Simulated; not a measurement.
All numbers below come from an electronic-structure code, DFT PBE, scalar-relativistic, plane waves, PAW. All cells share a 420 eV cutoff and Γ-centred k meshes spaced at most about 0.3 Å⁻¹ (2π included). No spin polarisation in the final relaxations.

These are static total energies at zero pressure.

Two forms of SnPbS₂ were relaxed alike.

A.

Space group Amm2 (No. 38). a = 4.201 Å, b = 4.159 Å, c = 11.984 Å, α = 90.00°, β = 90.00°, γ = 90.00°
```csv
atom,site,symmetry,x,y,z
Sn,2a,mm2,0.0000,0.0000,0.3669
Pb,2b,mm2,0.5000,0.5000,0.1255
S,2a,mm2,0.0000,0.0000,0.1528
S,2b,mm2,0.5000,0.5000,0.3548
```

B.

Space group P4/mmm (No. 123). a = 4.196 Å, b = 4.196 Å, c = 5.935 Å, α = 90.00°, β = 90.00°, γ = 90.00°
```json
{"atom": "Sn", "site": "1b", "symmetry": "4/mmm", "x": "0.0000", "y": "0.0000", "z": "0.5000"}
{"atom": "Pb", "site": "1c", "symmetry": "4/mmm", "x": "0.5000", "y": "0.5000", "z": "0.0000"}
{"atom": "S", "site": "1a", "symmetry": "4/mmm", "x": "0.0000", "y": "0.0000", "z": "0.0000"}
{"atom": "S", "site": "1d", "symmetry": "4/mmm", "x": "0.5000", "y": "0.5000", "z": "0.5000"}
```

Question: Which is lower in energy, and by how much?

Answer: They are level within the accuracy (2 meV/atom apart, with A the lower in these runs). A has space group Amm2 (No. 38), 26.2 Å³/atom and a gap of 0.67 eV on its mesh; B has Sn and Pb ordered on rock salt sites, space group P4/mmm (No. 123), 26.1 Å³/atom and a gap of 0.05 eV. Counting S atoms around Pb and Sn (those within 1.25 times the shortest such distance or 1.15 times the sum of covalent radii, 1.27 where that leaves under three; a plus sign parts nearer from farther groups; the shortest distance is added where it exceeds 1.18 times the sum of covalent radii), A has Sn 1+4, Pb 5 and B has Sn 6 from 3.0 Å, Pb 6 from 3.0 Å. In A, around Sn lie 1 S at 2.57 Å and 4 S at 2.96 Å; around Pb lie 1 S at 2.75 Å and 4 S at 2.97 Å; S on its first site is surrounded by 1 Sn at 2.57 Å and 4 Pb at 2.97 Å; 1 more site not described. In B, around Sn lie 6 S at 2.97 Å; Pb has 6 S at 2.97 Å; S on its first site has 4 Pb at 2.97 Å and 2 Sn at 2.97 Å; 1 more site not described. Both come from invented guesses.

No dispersion correction is applied, so the spacing and binding between layers, chains or molecules are poorly described (Amm2), and this can change margins and order among such cells. These runs have no spin–orbit coupling, which can matter for Pb. Kohn–Sham gaps at this level usually fall short of measured ones. The missing spin–orbit coupling can work the other way here. Cells relaxed within their symmetry can be saddle points.

Time and hardware: of two of the runs behind this (PBE cell relaxation; inputs of 4 atoms), the shorter needed 79 s of wall time and the longer 2.8 min, on one thread of Intel Xeon at 2.5 GHz (Skylake/Cascade Lake). Launch command: `dft run input.yaml --threads 1 --pin off --max-ram 2560MiB --backend cpu --events-out ev --progress --plain --runs-dir out`. The hosts were shared with other jobs. The program was a development build.
